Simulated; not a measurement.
LaP (honeycomb monolayer) at its r2SCAN geometry, run at 4 levels of theory. No magnetic order and no zero-point or thermal motion; the cell was built from a prototype and may be hypothetical.

The r2SCAN input:
```yaml
crystal:
  lattice:
    - [4.8203225173, 0.0, 0.0]
    - [-2.4101612587, 4.1745217544, 0.0]
    - [0.0, 0.0, 24.6]
  atoms:
    - { symbol: La, position: [0.3333333333, 0.6666666667, 0.3333050146] }
    - { symbol: P, position: [0.6666666667, 0.3333333333, 0.3333616521] }
  periodic: [true, true, false]
kpoints:
  mp_grid: { grid: [6, 6, 1] }
  band_path:
    path: [[0.0, 0.0, 0.0], [0.5, 0.0, 0.0], [0.3333333333, 0.3333333333, 0.0]]
    npoints: 1
hamiltonian:
  xc: r2scan
scf:
  occupations: { method: fixed }
  n_extra_bands: 4
output:
  forces: true
  stress: true
  eigenvalues: true
```

Main results, then, where recorded, the levels near the gap in eV from the Fermi energy (columns number the bands from 0), one row a point of the path (Γ, M, K):
```
Crystal: 2 atoms, lattice volume = 495.015 Å³
Symmetry: 6 space group operations
Space group: P3m1 (ITA 156)
```
```
Basis set: ecut = 500 eV, 12551 PW (Γ)
Bands: 12, of which v1, the nominal top of the filled ones, is band 8 counted from 1 (7 counted from 0)
k-points: 7 of 36 (time reversal used)
Free energy (F): -7025.150691 eV
Fermi energy:    -3.719127 eV
--- 2D stress c σ (N/m, compression-positive) ---
       -0.002911       0.000000       0.000000
        0.000000      -0.002911       0.000000
        0.000000       0.000000       0.000000
  P = ½ c Tr σ = -0.0029 N/m
```
```tsv
band_5	band_6	band_7	band_8	band_9	band_10
-1.568	-1.568	-0.556	1.582	2.619	2.721
-1.366	-0.982	-0.234	2.193	2.560	2.670
-1.297	-0.978	0.000	1.713	1.926	2.697
```

The r2SCAN gap is indirect, 1.58 eV (K to Γ), below the direct gap of 1.71 eV at K.

Q: Another run on the same cell gave
```
Basis set: ecut = 500 eV, 12551 PW (Γ)
Bands: 12, of which v1, the nominal top of the filled ones, is band 8 counted from 1 (7 counted from 0)
k-points: 7 of 36 (time reversal used)
hybrid outer 1: dexx = +1.722e-3 eV, tail = 2.45e-6 eV
hybrid outer 2: dexx = +3.593e-8 eV, tail = 6.69e-10 eV, Δε = 1.42e-3 eV, ΔF = 1.80e-4 eV/Å
Free energy (F): -7025.046933 eV
Fermi energy:    -4.048717 eV
--- 2D stress c σ (N/m, compression-positive) ---
       -0.046062       0.000000       0.000000
        0.000000      -0.046062       0.000000
        0.000000       0.000000       0.000000
  P = ½ c Tr σ = -0.0461 N/m
```
```tsv
band_5	band_6	band_7	band_8	band_9	band_10
-1.638	-1.638	-0.526	2.085	3.539	3.677
-1.418	-0.972	-0.222	2.805	3.283	3.313
-1.321	-0.966	0.000	2.198	2.444	3.312
```
Which level of theory gave it?

A: It is r2SCANh, judged by the exchange loop and the size of the gap (a near hybrid could fit too), on 6×6×1; the blocks that differ from the first input, but for the band path:
```yaml
hamiltonian:
  xc: r2scanh
```
r2SCANh gives an indirect gap of 2.08 eV, from K to Γ; the least direct gap is 2.20 eV at K. The mean stress, 0.0 N/m, is small, and the program warns that its thresholds are loose for a hybrid's stress.

Q: Another run on the same cell gave
```
Basis set: ecut = 420 eV, 9563 PW (Γ)
Bands: 12, of which v1, the nominal top of the filled ones, is band 8 counted from 1 (7 counted from 0)
k-points: 7 of 36 (time reversal used)
hybrid outer 1: dexx = +1.987e-2 eV, tail = 5.59e-5 eV
hybrid outer 2: dexx = +2.131e-6 eV, tail = 2.91e-8 eV, Δε = 3.68e-3 eV, ΔF = 2.95e-3 eV/Å
Free energy (F): -7011.935143 eV
Fermi energy:    -4.093013 eV
--- 2D stress c σ (N/m, compression-positive) ---
       -0.203655       0.000000       0.000000
        0.000000      -0.203655       0.000000
        0.000000       0.000000       0.000000
  P = ½ c Tr σ = -0.2037 N/m
```
```tsv
band_5	band_6	band_7	band_8	band_9	band_10
-1.652	-1.652	-0.440	1.941	3.651	3.651
-1.446	-0.904	-0.202	2.778	3.174	3.200
-1.329	-0.900	0.000	2.127	2.358	3.146
```
Which level of theory gave it?

A: It is HSE06, judged by the exchange loop and the size of the gap (a near hybrid could fit too), on 6×6×1; the blocks that differ from the first input, but for the band path:
```yaml
hamiltonian:
  xc: hse06
```
HSE06 gives an indirect gap of 1.94 eV, from K to Γ; the least direct gap is 2.13 eV at K. The mean stress, -0.2 N/m, is small, and the program warns that its thresholds are loose for a hybrid's stress.

HSE06+SOC. Against the first input these blocks differ (the band path and keys that only write files left aside):
```yaml
hamiltonian:
  xc: hse06
scf:
  occupations: { method: fixed }
  n_extra_bands: 8
magnetization:
  noncollinear: true
  spin_orbit: true
output:
  eigenvalues: true
```

```
Basis set: ecut = 420 eV, 9563 PW (Γ)
Bands: 24, of which v1, the nominal top of the filled ones, is band 16 counted from 1 (15 counted from 0)
k-points: 7 of 36 (time reversal used)
Exchange kernel: α = 0.2500, screened, ω = 0.2079 Å⁻¹, Wigner–Seitz truncation, v(0) = 1046.8905 eV·Å³, q-mesh 6×6×1
hybrid outer 1: dexx = +1.850e-2 eV, tail = 4.91e-5 eV
hybrid outer 2: dexx = +1.820e-6 eV, tail = 1.62e-7 eV, Δε = 3.28e-3 eV
Free energy (F): -7010.392502 eV
Fermi energy:    -3.983284 eV
```
```tsv
band_10	band_11	band_12	band_13	band_14	band_15	band_16	band_17	band_18	band_19	band_20	band_21
-1.774	-1.774	-1.753	-1.753	-0.552	-0.552	1.831	1.831	3.500	3.500	3.555	3.555
-1.560	-1.560	-1.015	-1.015	-0.316	-0.316	2.669	2.669	3.035	3.035	3.123	3.123
-1.459	-1.420	-1.018	-1.005	-0.235	0.000	1.959	2.079	2.223	2.272	3.037	3.042
```

HSE06+SOC gives an indirect gap of 1.83 eV, from K to Γ; the least direct gap is 1.96 eV at K.

Totals of different functionals, or with and without spin-orbit coupling, can't be compared.

Only the levels marked +SOC include spin-orbit coupling.

Cost: 7 timed runs behind this (inputs of 2 atoms) took 5.2 to 64 s of wall time each (median 9.5 s), on 2 threads of AMD EPYC 7R13 (Zen 3), plus one NVIDIA H100 GPU for 5 of the runs. For example: r2SCAN relaxation, 5.5 s on one NVIDIA H100 GPU, with 2 threads; r2SCAN single point, 8.6 s on 2 threads; HSE06 single point, 44 s on one NVIDIA H100 GPU, with 2 threads; r2SCANh single point, 48 s on one NVIDIA H100 GPU, with 2 threads. Each time covers all that its run computed. The hosts were shared, and the program was a development build.
